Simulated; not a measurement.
ThCr2Si2-type LuNi2Si2

Computed with an electronic-structure code (plane waves, PAW, 420 eV cutoff): PBE, scalar-relativistic, collinear spin, 10×10×10 k-mesh, Gaussian smearing of 0.05 eV; PAW files: the program's generated set soft_2.

```cif
data_structure
_symmetry_space_group_name_H-M 'P 1'
_symmetry_Int_Tables_number 1
_cell_length_a 5.5022
_cell_length_b 5.5022
_cell_length_c 5.5022
_cell_angle_alpha 138.295
_cell_angle_beta 138.295
_cell_angle_gamma 60.451
_cell_volume 72.95
loop_
_atom_site_label
_atom_site_type_symbol
_atom_site_fract_x
_atom_site_fract_y
_atom_site_fract_z
_atom_site_occupancy
Lu1 Lu 0.00000 0.00000 0.00000 1
Ni1 Ni 0.75000 0.25000 0.50000 1
Ni2 Ni 0.25000 0.75000 0.50000 1
Si1 Si 0.37509 0.37509 0.00000 1
Si2 Si 0.62491 0.62491 0.00000 1
```

The start was a prototype's sites filled with these elements; the Crystallography Open Database holds the compound in this structure.

Magnetic state: non-magnetic, site spin moments none.

Cell and atoms are those of this level's equilibrium.

Path: Γ–X–P–N–Γ–M–S | S0–Γ | X–R | G–M, with Γ = (0.000, 0.000, 0.000), X = (0.000, 0.000, 0.500), P = (0.250, 0.250, 0.250), N = (0.000, 0.500, 0.000), M = (0.500, 0.500, -0.500), S = (0.292, 0.708, -0.292), S0 = (-0.292, 0.292, 0.292), R = (-0.085, 0.085, 0.500), G = (0.500, 0.500, -0.085) in reciprocal vectors of the calculation's cell.

Problem. Is it a metal or an insulator, and if it has a gap, where are the band edges on this path?

Solution. A metal: bands cross the Fermi level.

Bands as a text map, energy in eV from the Fermi level (dashes), each leg drawn with the same width, + spin up, o spin down, # both:
```
  4.86 |# ########   # #  ##    ##  #         ###   ### ## ####        # ##  
  4.57 | #  #       #   #  ### #  ## ####### ###     # # ##    ####   # # # #
  4.29 | #  ###  ###     ###  ##  ##   #   ## ###   ##   ##        ### ##  ##
  4.00 |# ## # ## #####   # ##    #####     ##  ##### # ##############   ##  
  3.71 |# ##    ##     ###       # ## #           ##   #   #   ####  #   ##  
  3.43 |##  # ##           #  #     #  ######  ###  ###   #######     #    ##
  3.14 |        #           #   #    ########## ##   ##          #######  ###
  2.86 |  #  ##  ##          # #         #  #####                      ###   
  2.57 |           ##  ###   # #        #    ###  ###  #               ## #  
  2.29 |             ##   ### # #      #          ###                   #    
  2.00 | #                    #  #    #       #         #               ##   
  1.71 |#                         ####           #   #   ###             #   
  1.43 |                    ## #   #           ##                      #     
  1.14 | #                  #   # #           #          #              # #  
  0.86 |                   #  #  #           #  #     # #                #   
  0.57 |                  #               ### ## #     #              #   ###
  0.29 |  #               #             ##  ##  #      #               ##  # 
  0.00 |---##------------#-----###-----#--##-----######-#------------#------#
 -0.29 |   ##############   ### # #  ##  #    #######       ######### ##     
 -0.57 |###    #######    ##     ####       ##       #   ##################  
 -0.86 |# ##             #          ########          ### ##      ### #    ##
 -1.14 |##  #           #          ######   ##            ##   ###         # 
 -1.43 |#### ######### #########################       ########   ####   ####
 -1.71 |##################  ##########        ####     ###################   
 -2.00 |  ####            #########   #        ########            #### #    
 -2.29 |##   #################    #######   ###  #####   ##################  
 -2.57 | #   ###############  #####     #################   #################
 -2.86 |##################################  # ###   ######################## 
        Γ      X      P      N      Γ      M      SS       ΓX      RG       M
```

With 69 valence electrons in the calculation's cell and no magnetic order, the bands, two electrons each, can't all be full or empty: band theory demands a metal. (Only strong correlation, outside this picture, could make a Mott insulator of it.)

It ran for 65 s on 4 threads of Arm Neoverse V1 (shared host), peak memory 1.4 GiB.

Spin–orbit coupling, which matters for such heavy elements, is left out.
